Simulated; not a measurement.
Level of theory: DFT PBE, scalar-relativistic, plane waves, PAW, and for the lanthanide a 4f-in-core norm-conserving potential. Cutoff 630 eV, Γ-centred meshes of about 0.25 Å⁻¹ or finer for metals and 0.3 Å⁻¹ for insulators (2π included), Gaussian smearing. No spin polarisation.

Temperature and zero-point effects are left out.

Compare these two cells of DyMgF, each relaxed at this level.

1.

Space group Pmmn:1 (No. 59). a = 3.244 Å, b = 5.822 Å, c = 6.594 Å, α = 90.00°, β = 90.00°, γ = 90.00°
```csv
atom,site,symmetry,x,y,z
Dy,2a,mm2,0.0000,0.0000,0.9111
Mg,2b,mm2,0.0000,0.5000,0.6525
F,2a,mm2,0.0000,0.0000,0.5480
```

2.

Space group R3m:H (No. 160). a = 3.473 Å, b = 3.473 Å, c = 18.439 Å, α = 90.00°, β = 90.00°, γ = 120.00°
| atom | site | symmetry | x | y | z |
| --- | --- | --- | --- | --- | --- |
| Dy | 3a | 3m | 0.3333 | 0.6667 | 0.2575 |
| Mg | 3a | 3m | 0.0000 | 0.0000 | 0.1202 |
| F | 3a | 3m | 0.0000 | 0.0000 | 0.0088 |

Question: Which form is favoured at zero pressure, and by what margin per atom?

Answer: They are level within the accuracy (1 meV/atom apart, with cell 2 the lower in these runs). Cell 1 has space group Pmmn (No. 59), 20.8 Å³/atom and no gap on its mesh; cell 2 has space group R3m (No. 160), 21.4 Å³/atom and no gap. Counting F atoms around Dy and Mg (those within 1.25 times the shortest such distance or 1.15 times the sum of covalent radii), cell 1 has Dy 1, Mg 2 and cell 2 has Dy 3, Mg 1. In cell 1, Dy has 1 F at 2.39 Å, 2 Dy at 3.24 Å, 4 Mg at 3.30–3.37 Å and 4 Dy at 3.53 Å; around Mg lie 2 F at 2.09 Å, 2 F at 2.99 Å, 2 Mg at 3.24 Å and 4 Dy at 3.30–3.37 Å; around F lie 2 Mg at 2.09 Å and 1 Dy at 2.39 Å. In cell 2, Dy has 3 F at 2.54 Å, 3 Mg at 3.23 Å and 6 Dy at 3.47 Å; Mg has 1 F at 2.06 Å and 3 Dy at 3.23 Å; around F lie 1 Mg at 2.06 Å and 3 Dy at 2.54 Å. Both come from trial cells of a structure search, whose lowest cell (P4/nmm, 21.0 Å³/atom) lies 58 meV/atom below the lower of the two.

The k mesh leaves some 4 meV/atom of noise in the energy of each metallic cell. Cells relaxed within their symmetry can be saddle points. Some structure types and database cells were kept out of the candidates from the start, so a known form may be missing.

The lanthanide is trivalent by construction, without f bands, f moments or other valences.

Timing: 3 of the runs behind this (PBE cell relaxation; inputs of 3 to 6 atoms) took 2.9 to 5.6 min of wall time each, on one thread of AMD EPYC 7R43 (Zen 3). Launch command: `dft run input.yaml --threads 1 --pin off --max-ram 2816MiB --backend cpu --events-out ev --progress --plain --runs-dir out`. The hosts were shared with other jobs. The program was a development build.
